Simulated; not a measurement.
# fluorite-structured LuH2

Method: PBE, scalar-relativistic; no spin polarisation; PAW, 420 eV, 12×12×12 k-mesh, Gaussian smearing of 0.05 eV. The datasets are the program's generated set soft_2.

```
CELL_PARAMETERS angstrom
0.00000 2.50975 2.50975
2.50975 0.00000 2.50975
2.50975 2.50975 0.00000
ATOMIC_POSITIONS crystal
Lu 0.00000 0.00000 0.00000
H 0.25000 0.25000 0.25000
H 0.75000 0.75000 0.75000
```

The start was a prototype's sites filled with these elements; the Crystallography Open Database holds the compound in this structure.

The run above is the reference. The same cell was run again with other input settings; several of them aren't fit for production, so the rows show the settings' effect and aren't properties of the material.

```tsv
keys changed	outcome	ΔE (meV/atom)	P (GPa)	gap on the mesh (eV)	cell moment (μB)	largest force component (eV/Å)	SCF iterations	rough core-seconds	new warnings
none (reference)	converged	0.0	0.0	metal	–	0.000	–	–	–
scf.occupations.width: 0.05 → null; scf.occupations.method: "gaussian" → "tetrahedron"; kpoints.mp_grid.grid: [12, 12, 12] → [10, 10, 10]	converged	1.3	0.0	metal	–	0.000	6	1.7	band table not solved further; tetrahedron derivatives may miss energy slope
kpoints.mp_grid.grid: [12, 12, 12] → [8, 8, 8]; scf.occupations.width: 0.05 → null; scf.occupations.method: "gaussian" → "tetrahedron"	converged	-0.7	0.0	metal	–	0.000	6	1.2	band table not solved further; tetrahedron derivatives may miss energy slope
scf.convergence.dr2_threshold: 1e-11	converged	0.0	0.0	metal	–	0.000	8	2.7	–
crystal.symmetry: {"detect": false}	converged	0.0	0.0	metal	–	0.000	6	70	–
```

These changes also left energy (to 0.1 meV/atom), pressure, gap, moment and forces as in the reference: accuracy: "medium" | scf.convergence.dr2_threshold: 0.0001.

ΔE is the energy with the smearing extrapolated to zero. It is left out where the change alters the Hamiltonian or the spin treatment. The varied runs start from atomic densities (corrected by the program's trained start where that serves), with the default search for lower states unless a row changes it.

Question: What happens with these changes: basis.ecutwfc: 420 → "36.7 Ry"; basis.xc_grid: 4?

Answer: outcome converged, ΔE (meV/atom) -1.4, P (GPa) 0.0, gap on the mesh (eV) metal, largest force component (eV/Å) 0.000, SCF iterations 6, rough core-seconds 3.

Question: What happens with these changes: scf.mixing.preconditioner: "ldos"; hamiltonian.xc: "pbe" → "rpbe"?

Answer: outcome converged, P (GPa) 2.4, gap on the mesh (eV) metal, largest force component (eV/Å) 0.000, SCF iterations 6, rough core-seconds 2.5.

1 further run (cut off, refused for memory, with changed atoms or starts, or in doubt) is left out.

Of the reference: Spin–orbit coupling, which matters for such heavy elements, is left out. The cell is a metal with an odd number of electrons, and spin polarisation wasn't tried.

Hardware for the timed runs behind this: 2 threads of Arm Neoverse V2. The hosts were shared, and the program was a development build.
